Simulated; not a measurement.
The cell below belongs to a search over invented structures; it isn't taken from experiment.

Input and command of a plane-wave DFT calculation:

```yaml
crystal:
  lattice:
    - [4.0749269583, -0.0022691496, -0.0014028759]
    - [0.0047609632, 8.7762387187, -0.0072912221]
    - [0.135228868, 0.1941888751, 9.8692630407]
  atoms:
    - { symbol: Ge, position: [0.99772343, 0.7496172553, 0.4999698263] }
    - { symbol: Ge, position: [0.9977510407, 0.2496227924, 0.4999908546] }
    - { symbol: Ge, position: [0.4977495768, 0.9996107729, 0.4999353653] }
    - { symbol: Ge, position: [0.4977470144, 0.499639319, 0.5000123245] }
    - { symbol: Te, position: [0.0135063876, 0.8988066816, 0.0032212821] }
    - { symbol: Te, position: [0.013500301, 0.6057101928, 0.997076479] }
    - { symbol: O, position: [0.7447464233, 0.6223775006, 0.5999343582] }
    - { symbol: O, position: [0.7443530908, 0.1226142725, 0.6000332925] }
    - { symbol: O, position: [0.250740404, 0.6265661908, 0.4000926595] }
    - { symbol: O, position: [0.2510562019, 0.1268597326, 0.3998568607] }
    - { symbol: O, position: [0.2443321622, 0.8726509398, 0.599832529] }
    - { symbol: O, position: [0.2446524477, 0.372375189, 0.6001053808] }
    - { symbol: O, position: [0.7512466558, 0.8768908636, 0.4000134128] }
    - { symbol: O, position: [0.7508948636, 0.3766582971, 0.3999253744] }
basis:
  ecutwfc: 420
kpoints:
  mp_grid: { grid: [8, 4, 4] }
  band_path:
    path:
      - [[0.0, 0.0, 0.0], [0.0, 0.5, 0.0]]
      - [[0.5, 0.0, 0.0], [0.0, 0.0, 0.0], [0.0, 0.0, -0.5]]
      - [[-0.5, -0.5, -0.5], [0.0, 0.0, 0.0], [-0.5, 0.0, -0.5]]
      - [[0.0, -0.5, -0.5], [0.0, 0.0, 0.0], [-0.5, 0.5, 0.0]]
    npoints: 10
hamiltonian:
  xc: pbesol
scf:
  occupations: { method: gaussian, width: 0.1 }
  n_extra_bands: 35
output:
  forces: true
  stress: true
  eigenvalues: true
  populations: true
  dos: { projected: true, de: 0.02, nscf_kmesh: { grid: [10, 5, 5] } }
  bader: false
  write_density: true
  write_potential: true
  elf: true
  volumetric_format: npy
```

```bash
dft run input.yaml --threads 1 --pin off --max-ram 2560MiB --backend cpu --events-out ev --progress --plain --runs-dir out
```

Processor: Intel(R) Xeon(R) 6975P-C (Granite Rapids), 1 thread, on a host shared with other jobs.

Question: How long does it run, and how much memory does it take?

Answer: About 8.5 min, peak memory 2.2 GiB. It solves 103 bands at 68 k points (after reduction by symmetry) with about 6861 plane waves, in 11 SCF iterations.
